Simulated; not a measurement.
# Kick test of a cell of ZnCd3S4

It was reached by relaxing an invented guess, and it needn't be the stable form of this composition.

The calculation used DFT PBE, scalar-relativistic, plane waves, PAW. Cutoff 420 eV; k points 12×12×2 on the computed 8-atom cell (Γ-centred); Gaussian smearing, width 0.02 eV; no spin polarisation.

The cell below (8 atoms, space group P3m1 (No. 156)) is relaxed within its symmetry.

```
Zn Cd S
1.0
     4.09874    0.00000    0.00000
    -2.04937    3.54961    0.00000
     0.00000    0.00000   13.48905
Zn Cd S
1 3 4
Direct
  0.33333 0.66667 0.25009
  0.00000 0.00000 0.00949
  0.00000 0.00000 0.49267
  0.66667 0.33333 0.75106
  0.00000 0.00000 0.19959
  0.00000 0.00000 0.68204
  0.33333 0.66667 0.42461
  0.66667 0.33333 0.94046
```

For the test it was strained at random (σ = 1.5 % a component), the atoms were moved at random (σ = 0.15 Å), and all was relaxed again on a coarse 6×6×1 mesh (in the run’s order of axes) with 0.10 eV smearing, with no symmetry imposed.

Question: Is the structure stable against such a distortion?

Answer: It returns, within 1 meV/atom of the unmoved cell on that mesh and with the same symmetry when read at 0.1 Å (P1 at 0.01 Å, so small strains and shifts remain). So it is stable against the distortions that fit this cell and that this random move excites. Modes that don't fit the cell aren't tested.

Wall-clock times with 8 atoms in the input, where recorded: PBE single point, 2.3 s; PBE cell relaxation (2 runs), 22 to 27 s each. They ran on 4 threads of Arm Neoverse V2. Launch command: `dft run input.yaml --threads 4 --pin off --max-ram 8192MiB --backend cpu --events-out ev --progress --plain --runs-dir out`. Each time covers all that its run computed. The hosts were shared, so the times are rough. The program was a development build.
